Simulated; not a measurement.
A crystal relaxed with r2SCAN has space group P-4m2 (No. 115) and a = 4.016 Å, c = 5.662 Å.

| atom | site | x | y | z |
| --- | --- | --- | --- | --- |
| Al | 1a | 0.0000 | 0.0000 | 0.0000 |
| Xx | 2g | 0.0000 | 0.5000 | 0.2493 |
| Ga | 1c | 0.5000 | 0.5000 | 0.5000 |

With r2SCAN the valence top lies at Γ and the conduction bottom at R, 1.47 eV higher; the smallest vertical gap, at Γ, is 1.55 eV. With HSE06 the valence top lies at Γ and the conduction bottom at R, 1.87 eV higher; the smallest vertical gap, at Γ, is 1.94 eV. PBE gives a direct gap of 1.07 eV at Γ. A second conduction valley, at R, lies only 12 meV higher, so their order isn't settled. Meshes: r2SCAN 6×6×4, HSE06 4×4×4, PBE 6×6×4. r2SCAN's ε∞ is 9.8 along x and y, 9.7 along z.

**Question.** Which element is Xx?
A. As
B. Bi
C. P
D. Sb

**Answer.** A. Xx is As: AlGaAs₂ as one 4-atom ordering (P-4m2) on the zincblende lattice. Al has 4 As at 2.45 Å; As has 2 Al at 2.45 Å and 2 Ga at 2.46 Å; Ga has 4 As at 2.46 Å.

The calculation is spin-unpolarised, and the structure need not be a phase that has been made.

The runs are scalar-relativistic, without spin-orbit coupling.

The meshes of the hybrids are coarse, so their gaps aren't converged to the digits shown.

Run times: 7 timed runs behind this (inputs of 4 atoms) took 7.9 s to 2 min of wall time each (median 26 s), on 2 threads (processor not recorded). Among them: PBE band structure, 7.9 s; r2SCAN single point, 9.5 s; PBE relaxation, 20 s; r2SCAN relaxation, 26 s; HSE06 single point, 78 s. Each time covers all that its run computed. The program was a development build.
